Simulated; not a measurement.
In TaC (rock salt type) the Ta atom of the primitive cell, with all its periodic images, is moved by 0.06 Å along [111].

```
CELL_PARAMETERS angstrom
0.00000 2.24000 2.24000
2.24000 0.00000 2.24000
2.24000 2.24000 0.00000
ATOMIC_POSITIONS crystal
Ta 0.00773 0.00773 0.00773
C 0.50000 0.50000 0.50000
```

All numbers below come from a development build, HSE06, plane waves, PAW datasets (generated soft set 1).

Cutoff 420 eV; exchange singularity: Wigner-Seitz; k-mesh 4×4×4 Γ-centred; Fermi–Dirac smearing of 0.1 eV; no spin polarisation; no spin–orbit coupling.

Q: What force results?

A: The force on it along the displacement is -0.5936 eV/Å, a force constant of 9.89 eV/Å². The cell stands under a pressure of -5.1 GPa, which shifts the constant from its value at the relaxed volume.

```json
{"atom": "Ta1", "Fx (eV/Å)": "-0.3427", "Fy (eV/Å)": "-0.3427", "Fz (eV/Å)": "-0.3427"}
{"atom": "C2", "Fx (eV/Å)": "0.3427", "Fy (eV/Å)": "0.3427", "Fz (eV/Å)": "0.3427"}
```

The k-mesh is coarse, so these values belong to this mesh and can lie far from the converged ones.
